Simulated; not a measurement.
# An O vacancy in rocksalt CaO, 63 atoms, charge 0

All numbers come from an electronic-structure code (PAW, plane waves, no spin–orbit coupling) at the single k point (¼, ¼, ¼) without its symmetry partners. The atoms were relaxed with PBEsol in a fixed cell; other functionals are single points on those atoms unless said otherwise. The valence top and gap of the host come from its small cell on a dense mesh, with the band extrema sought between the mesh points, lined up by the mean potential, PBEsol gap 3.54 eV, HSE06 gap 5.31 eV.

Cell: a = 9.535 Å, b = 9.535 Å, c = 9.535 Å, α = 90.00°, β = 90.00°, γ = 90.00°.

Nearest atoms after relaxation, from the placed atom (for vacancies from the middle of the vacant sites): Ca at 2.43 Å, Ca at 2.43 Å, Ca at 2.43 Å, Ca at 2.44 Å, Ca at 2.44 Å, Ca at 2.44 Å, O at 3.38 Å, O at 3.38 Å.

Chemical potentials μ are those of reference phases of the elements at zero temperature by the same functional (the usual solids, diamond for C, grey Sn, and the molecules H2, N2, O2, F2, Cl2, Br2 and S8).

| functional | E(defect) − E(host) − Σ nμ + q·E_VBM (eV) | monopole (eV) | alignment (eV) | formation energy at E_F = VBM (eV) | moment (μB) | wall time, shared host |
| --- | --- | --- | --- | --- | --- | --- |
| PBEsol | 6.89 | 0.00 | 0.00 | 6.89 | 0 (no spin) | 100 s on 7 threads of Neoverse-V2 (relaxation) |
| HSE06 | 6.95 | 0.00 | 0.00 | 6.95 | 0 (no spin) | 11 min on 7 threads of Neoverse-V2 |

HSE06 one-electron levels near the gap (the ten most localised at most), from the host's valence top:

| level (eV) | spin | filling | atoms sharing it | element of the atom with most weight |
| --- | --- | --- | --- | --- |
| -0.21 | both | 2.00 | 32.2 | spread |
| -0.21 | both | 2.00 | 32.4 | spread |
| 3.74 | both | 2.00 | 8.3 | Ca |

All elements are taken at their own reference at once; growth conditions shift these energies, within the limits that competing phases set.

One k point and a cell of this size can leave errors of several tenths of an eV in such numbers.
